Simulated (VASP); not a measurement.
# H4CN2O (P-42_1m) in VASP: notebook, part 2 of 2

VASP 6.6.1. The steps go on from the part before.

### 3 Electric field gradients, r2SCAN

Input file POSCAR:

```
H4CN2O
1.0
    5.5780000000      0.0000000000      0.0000000000
    0.0000000000      5.5780000000      0.0000000000
    0.0000000000      0.0000000000      4.6860000000
H C N O
8 2 4 2
Direct
    0.2596807353      0.7596807353      0.2844454171
    0.7596807353      0.7403192647      0.7155545829
    0.7403192647      0.2403192647      0.2844454171
    0.2403192647      0.2596807353      0.7155545829
    0.1437303070      0.6437303070      0.9629631059
    0.6437303070      0.8562696930      0.0370368941
    0.8562696930      0.3562696930      0.9629631059
    0.3562696930      0.1437303070      0.0370368941
    0.0000000000      0.5000000000      0.3302353354
    0.5000000000      0.0000000000      0.6697646646
    0.1460098737      0.6460098737      0.1804389243
    0.6460098737      0.8539901263      0.8195610757
    0.8539901263      0.3539901263      0.1804389243
    0.3539901263      0.1460098737      0.8195610757
    0.0000000000      0.5000000000      0.6018241006
    0.5000000000      0.0000000000      0.3981758994
```

Input file INCAR.step1:

```
PREC = Accurate
ENCUT = 520
ISMEAR = -1
SIGMA = 0.02
LREAL = Auto
LASPH = T
NELM = 60
NBANDS = 38
GGA = PE
ALGO = Normal
EDIFF = 1E-4
LWAVE = T
LCHARG = F
```

Input file INCAR.step2:

```
PREC = Accurate
ENCUT = 520
EDIFF = 1E-8
ISMEAR = -1
SIGMA = 0.02
LREAL = Auto
LASPH = T
NELM = 60
ALGO = Normal
ISIF = 2
LWAVE = F
LCHARG = F
METAGGA = R2SCAN
LMIXTAU = T
LEFG = T
NBANDS = 38
ISTART = 1
```

Input file KPOINTS:

```
Automatic mesh
0
Gamma
  4 4 5
```

Potentials or basis: VASP PAW PBE potentials, release 64 (H, C, N, O).

The run is started by

```console
cat potpaw_PBE.64/H/POTCAR potpaw_PBE.64/C/POTCAR potpaw_PBE.64/N/POTCAR potpaw_PBE.64/O/POTCAR > POTCAR
cp INCAR.step1 INCAR
mpirun -np 1 vasp_std > vasp.out
cp INCAR.step2 INCAR
mpirun -np 1 vasp_std > vasp.out
```

OUTCAR:

```text
PREC = Accurate
   ENCUT = 520
   EDIFF = 1E-8
   ISMEAR = -1
   LREAL = Auto
   LASPH = T
   NELM = 60
   ISIF = 2
   METAGGA = R2SCAN
   ISTART = 1

 ion  position               nearest neighbor table
   1  0.260  0.760  0.284-  11 1.02
   2  0.760  0.740  0.716-  12 1.02
   3  0.740  0.240  0.284-  13 1.02
   4  0.240  0.260  0.716-  14 1.02
   5  0.144  0.644  0.963-  11 1.02
   6  0.644  0.856  0.037-  12 1.02
   7  0.856  0.356  0.963-  13 1.02
   8  0.356  0.144  0.037-  14 1.02
   9  0.000  0.500  0.330-  15 1.27  13 1.35  11 1.35
  10  0.500  0.000  0.670-  16 1.27  14 1.35  12 1.35
  11  0.146  0.646  0.180-   5 1.02   1 1.02   9 1.35
  12  0.646  0.854  0.820-   6 1.02   2 1.02  10 1.35
  13  0.854  0.354  0.180-   7 1.02   3 1.02   9 1.35
  14  0.354  0.146  0.820-   8 1.02   4 1.02  10 1.35
  15  0.000  0.500  0.602-   9 1.27
  16  0.500  0.000  0.398-  10 1.27

  LATTYP: Found a simple tetragonal cell.
 ALAT       =     5.5780000000
 C/A-ratio  =     0.8400860523

  Lattice vectors:

 A1 = (   5.5780000000,   0.0000000000,   0.0000000000)
 A2 = (   0.0000000000,   5.5780000000,   0.0000000000)
 A3 = (   0.0000000000,   0.0000000000,   4.6860000000)

Analysis of symmetry for initial positions (statically):
=====================================================================
 Subroutine PRICEL returns:
 Original cell was already a primitive cell.

 Routine SETGRP: Setting up the symmetry group for a
 simple tetragonal supercell.

 Subroutine GETGRP returns: Found  8 space group operations
 (whereof  4 operations were pure point group operations)
 out of a pool of 16 trial point group operations.

The static configuration has the point symmetry S_4 .
 The point group associated with its full space group is D_2d.

[... 905 lines left out ...]
  energy-cutoff  :      520.00
  volume of cell :      145.80
      direct lattice vectors                 reciprocal lattice vectors
     5.578000000  0.000000000  0.000000000     0.179275726  0.000000000  0.000000000
     0.000000000  5.578000000  0.000000000     0.000000000  0.179275726  0.000000000
     0.000000000  0.000000000  4.686000000     0.000000000  0.000000000  0.213401622

 POSITION                                       TOTAL-FORCE (eV/Angst)
 -----------------------------------------------------------------------------------
      1.44850      4.23750      1.33291        -0.180911     -0.180911     -0.123863
      4.23750      4.12950      3.35309        -0.180911      0.180911      0.123863
      4.12950      1.34050      1.33291         0.180911      0.180911     -0.123863
      1.34050      1.44850      3.35309         0.180911     -0.180911      0.123863
      0.80173      3.59073      4.51245        -0.012795     -0.012795      0.268195
      3.59073      4.77627      0.17355        -0.012795      0.012795     -0.268195
[... 8 lines left out ...]
      0.00000      2.78900      2.82015         0.000000     -0.000000     -0.175770
      2.78900      0.00000      1.86585         0.000000     -0.000000      0.175770
 -----------------------------------------------------------------------------------
    total drift:                               -0.000000     -0.000000     -0.000000

  FREE ENERGIE OF THE ION-ELECTRON SYSTEM (eV)
  ---------------------------------------------------
  free  energy   TOTEN  =      -104.8092478654 eV

  energy  without entropy=     -104.8092478654  energy(sigma->0) =     -104.80924787

 Electric field gradients (V/A^2)
---------------------------------------------------------------------
 ion       V_xx      V_yy      V_zz      V_xy      V_xz      V_yz
---------------------------------------------------------------------
   1       1.065     1.065    -2.130    20.292    13.645    13.645
   2       1.065     1.065    -2.130   -20.292   -13.645    13.645
   3       1.065     1.065    -2.130    20.292   -13.645   -13.645
   4       1.065     1.065    -2.130   -20.292    13.645   -13.645
   5     -16.449   -16.449    32.897     3.109     0.059     0.059
   6     -16.449   -16.449    32.897    -3.109    -0.059     0.059
[... 8 lines left out ...]
  15     -63.966   -63.966   127.931   -62.343     0.000     0.000
  16     -63.966   -63.966   127.931    62.343     0.000    -0.000
---------------------------------------------------------------------

 Electric field gradients after diagonalization (V/A^2)
 (convention: |V_zz| > |V_xx| > |V_yy|)
----------------------------------------------------------------------
 ion       V_xx      V_yy      V_zz     asymmetry (V_yy - V_xx)/ V_zz
----------------------------------------------------------------------
   1     -19.226   -12.977    32.203       0.194
   2     -19.226   -12.977    32.203       0.194
   3     -19.226   -12.977    32.203       0.194
   4     -19.226   -12.977    32.203       0.194
   5     -19.557   -13.340    32.897       0.189
   6     -19.557   -13.340    32.897       0.189
[... 8 lines left out ...]
  15    -126.309    -1.622   127.931       0.975
  16    -126.309    -1.622   127.931       0.975
----------------------------------------------------------------------

           NMR quadrupolar parameters

 Cq : quadrupolar parameter    Cq=e*Q*V_zz/h
 eta: asymmetry parameters     (V_yy - V_xx)/ V_zz
 Q  : nuclear electric quadrupole moment in mb (millibarn)
----------------------------------------------------------------------
 ion       Cq(MHz)       eta       Q (mb)
----------------------------------------------------------------------
   1       0.078       0.194       1.000
   2       0.078       0.194       1.000
   3       0.078       0.194       1.000
   4       0.078       0.194       1.000
   5       0.080       0.189       1.000
   6       0.080       0.189       1.000
[... 8 lines left out ...]
  15       0.309       0.975       1.000
  16       0.309       0.975       1.000
----------------------------------------------------------------------
```

OUTCAR.step1:

```text
PREC = Accurate
   ENCUT = 520
   ISMEAR = -1
   LREAL = Auto
   LASPH = T
   NELM = 60
[... 964 lines left out ...]
      0.80173      3.59073      4.51245         0.000535      0.000535      0.012964
      3.59073      4.77627      0.17355         0.000535     -0.000535     -0.012964
[... 8 lines left out ...]
      0.00000      2.78900      2.82015         0.000000     -0.000000      0.312115
      2.78900      0.00000      1.86585         0.000000     -0.000000     -0.312115
 -----------------------------------------------------------------------------------
    total drift:                                0.000000      0.000000     -0.000000

  FREE ENERGIE OF THE ION-ELECTRON SYSTEM (eV)
  ---------------------------------------------------
  free  energy   TOTEN  =       -97.3677186763 eV

  energy  without entropy=      -97.3677186763  energy(sigma->0) =      -97.36771868
```

Wall time 5.9 min (1 thread of Intel Xeon Platinum 8488C (Sapphire Rapids), shared host); peak memory 0.28 GiB.

Results:

| Quantity | Value |
| --- | --- |
| Free energy | -104.8092 eV |
| Pressure | -1.9 GPa |
| Largest force | 0.284 eV/Å |
| Band gap on the k mesh | 5.56 eV, direct |

Forces in eV/Å, atoms in the order of the input:
```
H   -0.181 -0.181 -0.124
H   -0.181  0.181  0.124
H    0.181  0.181 -0.124
H    0.181 -0.181  0.124
H   -0.013 -0.013  0.268
H   -0.013  0.013 -0.268
H    0.013  0.013  0.268
H    0.013 -0.013 -0.268
C    0.000  0.000 -0.104
C    0.000  0.000  0.104
N    0.033  0.033 -0.019
N    0.033 -0.033  0.019
N   -0.033 -0.033 -0.019
N   -0.033  0.033  0.019
O    0.000  0.000 -0.176
O    0.000  0.000  0.176
```

Electric field gradients, principal values (V/Å²):
```
atom      Vxx       Vyy      Vzz
 1 H  -12.977   -19.226   32.203
 2 H  -12.977   -19.226   32.203
 3 H  -12.977   -19.226   32.203
 4 H  -12.977   -19.226   32.203
 5 H  -13.340   -19.557   32.897
 6 H  -13.340   -19.557   32.897
 7 H  -13.340   -19.557   32.897
 8 H  -13.340   -19.557   32.897
 9 C  -18.106   -20.110   38.216
10 C  -18.106   -20.110   38.216
11 N   26.386    50.587  -76.973
12 N   26.386    50.587  -76.973
13 N   26.386    50.587  -76.973
14 N   26.386    50.587  -76.973
15 O   -1.622  -126.309  127.931
16 O   -1.622  -126.309  127.931
```

Caveat: the PAW data sets were made with another functional, which shifts forces and pressure a little; an odd mesh through Γ misses points on the zone boundary, where band edges often lie.
